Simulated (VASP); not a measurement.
Runs of VASP 6.6.1 on PrN. It takes space group Fm-3m (No. 225, cubic). Conventional cell: a = 5.150 Å, b = 5.150 Å, c = 5.150 Å, α = 90.00°, β = 90.00°, γ = 90.00°. Pr (site symmetry m-3m) has 6 N at 2.58 Å as nearest neighbours. N (site symmetry m-3m) has 6 Pr at 2.58 Å as nearest neighbours. The cell comes from a database or a generator and needn't be the stable form of this composition.

```csv
level,spin,U,fixed moment (μB),gap on the mesh (eV),pressure (GPa),moment (μB)
r2SCAN+U,"collinear, ferromagnetic start",Pr f U = 5 eV,-,none,(a),0.87
r2SCAN,"collinear, ferromagnetic start",-,-,none,-4.0,1.97
r2SCAN,"collinear, random start",-,-,none,-4.0,1.97
r2SCAN,"collinear, ferromagnetic start",-,2,-,-6.9,2.00
r2SCAN,off,-,-,(b),-11.8,-
```

Alike in all rows: task single point; potentials or basis VASP PAW PBE potentials, release 64 (Pr, N); cell as given; k mesh 6 × 6 × 6; cutoff (eV) 520; smearing gaussian 0.05 eV.

Question: Estimate the missing entries.

Answer: (a) -8.8; (b) 0.09.

Caveats: the PAW data sets were made with another functional, which shifts forces and pressure a little; spin-orbit coupling is left out, which moves the levels of the heavy elements; the magnetic or orbital state may not be the lowest (some runs); without U or exact exchange the f levels are misplaced, which can close gaps and shift moments and volumes (some runs); the total moment is fixed, so each spin has its own Fermi level (some runs).

A k mesh can miss the band edges, and the runs leave out spin-orbit coupling on Pr.

A gap of «none» marks a metal or a gap under the smearing width.

Wall time of the runs with 2 atoms in the input: r2SCAN single point (4 runs), 89 s to 2.3 min each; r2SCAN+U single point, 4.3 min. They ran on one MPI rank of Intel Xeon 6975P-C (Granite Rapids). Launch command: `mpirun -np 1 vasp_std > vasp.out`. This isn't a like-for-like benchmark. The hosts were shared with other jobs.
